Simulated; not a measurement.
This log comes from an electronic-structure code, run on MgTe built on the rocksalt prototype. The cell was relaxed beforehand with r2SCAN.

The cell given to it:
```cif
data_structure
_symmetry_space_group_name_H-M 'P 1'
_symmetry_Int_Tables_number 1
_cell_length_a 4.2079
_cell_length_b 4.2079
_cell_length_c 4.2079
_cell_angle_alpha 60.000
_cell_angle_beta 60.000
_cell_angle_gamma 60.000
_cell_volume 52.68
loop_
_atom_site_label
_atom_site_type_symbol
_atom_site_fract_x
_atom_site_fract_y
_atom_site_fract_z
_atom_site_occupancy
Mg1 Mg 0.00000 0.00000 0.00000 1
Te1 Te 0.50000 0.50000 0.50000 1
```

The log, with set-up remarks and timings taken out:
```
scf.n_extra_bands = 4 over 13 filled bands (N_el = 26.0): the run solves 17 bands
Crystal: 2 atoms, lattice volume = 52.683 Å³
Basis set: ecut = 420 eV, 965 PW (Γ)
Bands: 17, of which v1, the nominal top of the filled ones, is band 13 counted from 1 (12 counted from 0)
Symmetry: 48 space group operations
Space group: Fm-3m (ITA 225)
k-points: 16 of 216
[warm-up without exact exchange]
SCF 1 stopped early in 3 iterations: F = -8905.385040 eV  dr2 = 1.48e-5
[exact exchange on]
Exchange kernel: α = 0.0000 at short range, 1.0000 at long range (ω = 0.7559 Å⁻¹), several ranges, Wigner–Seitz truncation, v(0) = 17459.3606 eV·Å³, q-mesh 6×6×6
preconditioner: auto → none  [insulator: Δε(μ)=4.869 eV  ℏωp=14.5 eV]
SCF 2 stopped early in 5 iterations: F = -8905.047319 eV  dr2 = 1.95e-5
hybrid outer 1: dexx = +9.887e-2 eV, tail = 5.99e-4 eV
SCF 3 converged in 4 iterations: F = -8905.048853 eV  dr2 = 1.05e-9
hybrid outer 2: dexx = +9.706e-6 eV, tail = 1.49e-6 eV, Δε = 1.32e-2 eV
SCF 4 converged in 2 iterations: F = -8905.048857 eV  dr2 = 5.01e-9
hybrid outer 3: dexx = +3.325e-8 eV, tail = 1.68e-8 eV, Δε = 3.95e-4 eV, ΔF = 5.00e-30 eV/Å
hybrid SCF converged: 3 outer / 11 inner (+3 warm-up)
Free energy (F): -8905.048857 eV
Fermi energy:    4.836301 eV
--- Per-component energies (eV) ---
  E_band       = -738.189221
  E_kinetic    = 256.926579
  E_local      = -2789.014590
  E_nonlocal   = -215.664511
  E_hartree    = 1349.004437
  E_xc         = -86.087451
  E_vxc        = -85.326321
  E_exx        = -138.542527
  E_paw        = -4885.493849
  E_vpaw       = -326.033077
  E_ewald      = -2396.701400
  E_core_change = 0.524626
--- Forces (eV/Å), atoms counted from 1 ---
  atom   1  Mg      0.00000      0.00000      0.00000
  atom   2  Te      0.00000      0.00000      0.00000
--- Stress (GPa, compression-positive) ---
       -1.885571       0.000000       0.000000
        0.000000      -1.885571       0.000000
        0.000000       0.000000      -1.885571
  P = ⅓ Tr σ = -1.8856 GPa (-18.856 kbar)
--- Band table (eV; the first three rows and the last of 16) ---
  k-point 0: bands = […, -33.4571, -33.4571, -9.6767, 4.8363, 4.8363, 4.8363, 12.4088, 16.3105, 16.3105, 16.3105]
  k-point 1: bands = […, -33.4568, -33.4567, -9.3602, 2.6606, 4.6467, 4.6467, 13.5271, 16.3423, 16.4510, 16.4510]
  k-point 2: bands = […, -33.4560, -33.4559, -8.5598, -0.3325, 4.3189, 4.3189, 13.3207, 15.1928, 15.1928, 17.4769]
  k-point 15: bands = […, -33.4549, -33.4542, -7.4420, -0.1722, 1.3211, 1.6701, 12.2509, 14.8558, 17.2725, 19.0173]
```

Task: Reconstruct the input.

Result:
```yaml
crystal:
  # lattice and atoms as above
kpoints:
  mp_grid: { grid: [6, 6, 6] }
hamiltonian:
  xc: lc_wpbe
scf:
  occupations: { method: fixed }
  n_extra_bands: 4
output:
  forces: true
  stress: true
  eigenvalues: true
```
The exchange loop and the term E_exx show exact exchange. A single point prints forces and stress when the output block asks for them. The lines shown narrow the functional down without fixing it; this is the one that was run. This is the file that was run; thresholds and some counts can't be read off the log exactly.

Command: `dft run input.yaml --threads 2 --pin off --max-ram 2211MiB --backend cpu --events-out ev --progress --plain --runs-dir out`. Wall time 23 s on 2 threads of Arm Neoverse V2, with other jobs on the host, load about 0.1 per core; peak host memory 1.7 GiB.

No spin polarisation. The prototype was imposed, so other structures may be more stable.

No spin-orbit coupling is included; it can move band edges with weight on the heavy atoms by tenths of an eV.

The program warns that its thresholds are loose for a hybrid's stress.
